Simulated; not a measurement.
All numbers below come from DFT PBE, scalar-relativistic, plane waves, PAW. All cells share a 420 eV cutoff and Γ-centred k meshes spaced at most about 0.3 Å⁻¹ (about 0.25 or finer for metals, 2π included). No spin polarisation.

All energies are static (0 K, no zero-point motion).

Compare these two cells of Al5As, each relaxed at this level.

A.

Space group Pmm2 (No. 25). a = 3.997 Å, b = 4.034 Å, c = 14.370 Å, α = 90.00°, β = 90.00°, γ = 90.00°
```tsv
atom	site	symmetry	x	y	z
Al	1b	mm2	0.0000	0.5000	0.3179
Al	1c	mm2	0.5000	0.0000	0.1116
Al	1c	mm2	0.5000	0.0000	0.8649
Al	1b	mm2	0.0000	0.5000	0.8827
Al	1a	mm2	0.0000	0.0000	0.4452
Al	1c	mm2	0.5000	0.0000	0.5901
Al	1d	mm2	0.5000	0.5000	0.4563
Al	1b	mm2	0.0000	0.5000	0.5947
Al	1a	mm2	0.0000	0.0000	0.7301
Al	1d	mm2	0.5000	0.5000	0.7393
As	1d	mm2	0.5000	0.5000	0.2106
As	1a	mm2	0.0000	0.0000	0.0027
```

B.

Space group Cmmm (No. 65). a = 4.115 Å, b = 12.677 Å, c = 3.942 Å, α = 90.00°, β = 90.00°, γ = 90.00°
```tsv
atom	site	symmetry	x	y	z
Al	4i	m2m	0.5000	0.1713	0.0000
Al	2c	mmm	0.5000	0.0000	0.5000
Al	4j	m2m	0.0000	0.1708	0.5000
As	2a	mmm	0.0000	0.0000	0.0000
```

Problem. Which form is favoured at zero pressure, and by what margin per atom?

Solution. A is lower, by 95 meV/atom. A has space group Pmm2 (No. 25), 19.3 Å³/atom and no gap on its mesh; B has Al and As ordered on fcc sites, space group Cmmm (No. 65), 17.1 Å³/atom and no gap. Counting Al atoms around As (those within 1.25 times the shortest such distance or 1.15 times the sum of covalent radii, 1.27 where that leaves under three; the shortest distance is added where it exceeds 1.18 times the sum of covalent radii; a slash parts the counts of unlike sites), A has As 4/6 and B has As 12 from 2.8 Å. The lower one is the more open, so pressure narrows the difference. Both come from invented guesses.

Cells relaxed within their symmetry can be saddle points.
